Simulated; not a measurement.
Runs of the program on CuS. Symmetry: P-6m2, No. 187, hexagonal system. The conventional cell has a = 3.436 Å, b = 3.436 Å, c = 3.353 Å, α = 90.00°, β = 90.00°, γ = 120.00°. Cu (site symmetry -6m2) has 6 S at 2.60 Å as nearest neighbours. Around S (site symmetry -6m2) lie 6 Cu at 2.60 Å. Measurements of this composition are mostly on another form, of space group No. 194.

| level | spin | U | cutoff (eV) | gap on the mesh (eV) | pressure (GPa) | moment (μB) |
| --- | --- | --- | --- | --- | --- | --- |
| PBEsol+U | non-collinear, random start, SOC | Cu d U = 4 eV | 420 | none | -12.5 | - |
| r2SCAN+U | collinear, ferromagnetic start | Cu d U = 5 eV | 500 | none | -9.3 | 0.25 |
| r2SCAN+U | collinear, ferromagnetic start | Cu d U = 7 eV | 500 | none | (a) | 0.26 |
| PBEsol+U | off | Cu d U = 4 eV | 420 | none | -12.5 | - |
| r2SCAN+U | collinear, random start | Cu d U = 5 eV | 500 | none | -9.3 | 0.25 |

Alike in all rows: task single point; potentials or basis built-in PAW; cell as given; k mesh 6 × 6 × 6; smearing gaussian 0.05 eV.

Question: Fill in the values left out.

Answer: (a) -8.4.

Caveats: the PAW data sets come from PBE, with cores solved anew for the run's functional, which leaves a small shift of forces and pressure; the magnetic or orbital state may not be the lowest (some runs); moments are unreliable in this version under spin-orbit coupling with a hybrid or U, so they aren't listed (some runs); the starting moments weren't kept (some runs); the thresholds are loose for stress (some runs); U without spin polarisation on a metal has little footing (some runs).

A gap of «none» marks a metal or a gap under the smearing width.

Wall-clock times with 2 atoms in the input: PBEsol+U single point, 1.8 s; r2SCAN+U single point (3 runs), 10 to 14 s each; PBEsol+U single point with spin-orbit coupling, 1.8 min. They ran on 2 threads of Arm Neoverse V1. Launch command: `dft run input.yaml --threads 2 --pin off --max-ram 5632MiB --backend cpu --events-out ev --progress --plain --runs-dir out`. The times give a sense of scale, and aren't a controlled comparison. The hosts were shared, and the program was a development build.
